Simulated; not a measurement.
The elements of this relaxed trial crystal are hidden behind letters.

```
lattice vectors (Å)
   0.0000    3.0911    3.0911
   3.0911    0.0000    3.0911
   3.0911    3.0911    0.0000
fractional positions
X 0.0000 0.0000 0.0000
Z 0.2500 0.2500 0.2500
Z 0.7500 0.7500 0.7500
```

Method: DFT PBE, scalar-relativistic, plane waves, PAW. The final run on the 3-atom cell used 420 eV, a Γ-centred 14×14×14 mesh, 0.10 eV smearing and no spin polarisation.

- Space group: Fm-3m (No. 225)
- Conventional cell: a = 6.182 Å
- Volume per atom: 19.69 Å³
- Density: 3.78 g/cm³
- Energy over the elements: −0.06 eV/atom
- Gap on the 14×14×14 mesh of the 3-atom cell: 0 eV (a metal)

Energies are uncorrected and count from the elements' standard states at the same level.

Question: X is a d-block element of period 4 and Z is a p-block element of period 3. Which elements are they?

Answer: X = Cu, Z = Cl, so the formula is CuCl2, here in the fluorite type. Density times volume gives a mean mass of 3.78 × 19.69/1.6605 = 44.8 u per atom, and this set has 44.8 u. Among the elements that the hints allow, noble gases aside, only these give it. Cu is surrounded by 8 Cl at 2.68 Å; Cl is surrounded by 4 Cu at 2.68 Å and 6 Cl at 3.09 Å.

In such compounds of Cu a zero gap at this level may well be an artefact, since no Hubbard U is applied. An odd number of electrons in the primitive cell allows no gap without spin; a larger cell or a magnetic state could open one. Symmetry constrained the relaxation, so the result can be a saddle point.

Wall times with 3 atoms in the input, where recorded: PBE cell relaxation, 24 s; PBE single point, 29 s. They ran on one thread of Arm Neoverse V2. Launch command: `dft run input.yaml --threads 1 --pin off --max-ram 2048MiB --backend cpu --events-out ev --progress --plain --runs-dir out`. The times give a sense of scale, and aren't a controlled comparison. The hosts were shared, so the times are rough. The program was a development build.
